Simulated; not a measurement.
Level of theory: DFT PBE, scalar-relativistic, plane waves, PAW. Settings: cutoff 420 eV, Γ-centred meshes spaced at most about 0.3 Å⁻¹, and about 0.25 Å⁻¹ or finer for metals (2π included), Gaussian smearing. No spin polarisation in the final relaxations.

These are static total energies at zero pressure. All come from trial cells, and lower structures may exist.

Question: These unrelaxed guesses for LuHfF are each relaxed within their symmetry. Order them by the energy at which they end, lowest first.
1.

```xyz
6
Lattice="3.7922 0.0000 0.0000 0.0000 3.7922 0.0000 0.0000 0.0000 7.7665" Properties=species:S:1:pos:R:3 pbc="T T T"
Lu    1.8961    0.0000    6.4513
Lu    0.0000    1.8961    1.3152
Hf    1.8961    0.0000    3.4800
Hf    0.0000    1.8961    4.2865
F     1.8961    0.0000    1.3055
F     0.0000    1.8961    6.4609
```

2.

```xyz
3
Lattice="3.7536 0.0000 0.0000 0.0000 3.7536 0.0000 0.0000 0.0000 3.8075" Properties=species:S:1:pos:R:3 pbc="T T T"
Lu    0.0000    0.0000    0.0000
Hf    1.8768    1.8768    1.9037
F     1.8768    1.8768    0.0000
```

3.

```xyz
6
Lattice="4.0250 0.0000 0.0000 -2.0125 3.4857 0.0000 0.0000 0.0000 7.5010" Properties=species:S:1:pos:R:3 pbc="T T T"
Lu    0.0000    0.0000    3.7505
Lu    0.0000    0.0000    0.0000
Hf    0.0000    2.3238    5.6258
Hf    2.0125    1.1619    1.8753
F     2.0125    1.1619    5.6258
F     0.0000    2.3238    1.8753
```

4.

```xyz
6
Lattice="4.0435 0.0000 0.0000 0.0000 4.0435 0.0000 0.0000 0.0000 6.9687" Properties=species:S:1:pos:R:3 pbc="T T T"
Lu    2.0218    0.0000    4.8137
Lu    0.0000    2.0218    2.1550
Hf    0.0000    2.0218    5.8668
Hf    2.0218    0.0000    1.1019
F     0.0000    0.0000    0.0000
F     2.0218    2.0218    0.0000
```

Answer: 1 (ends in P4/nmm, 0 meV/atom), 4 (ends in P4/nmm, 109 meV/atom), 2 (ends in P4/mmm, 239 meV/atom), 3 (ends in P6_3/mmc, 0.64 eV/atom).

These runs have no spin–orbit coupling, which can matter for Hf. A magnetic state wasn't ruled out in cells without spin, among them P6_3/mmc. Cells relaxed within their symmetry can be saddle points. Some candidate types were left out of the draw beforehand, so a known form may be missing.

Run times: 4 of the runs behind this (PBE cell relaxation; inputs of 3 to 6 atoms) took 4.9 to 8.4 min of wall time each, on one thread of Intel Xeon at 2.5 GHz (Skylake/Cascade Lake). Launch command: `dft run input.yaml --threads 1 --pin off --max-ram 2560MiB --backend cpu --events-out ev --progress --plain --runs-dir out`. The hosts were shared, so the times are rough. The program was a development build.
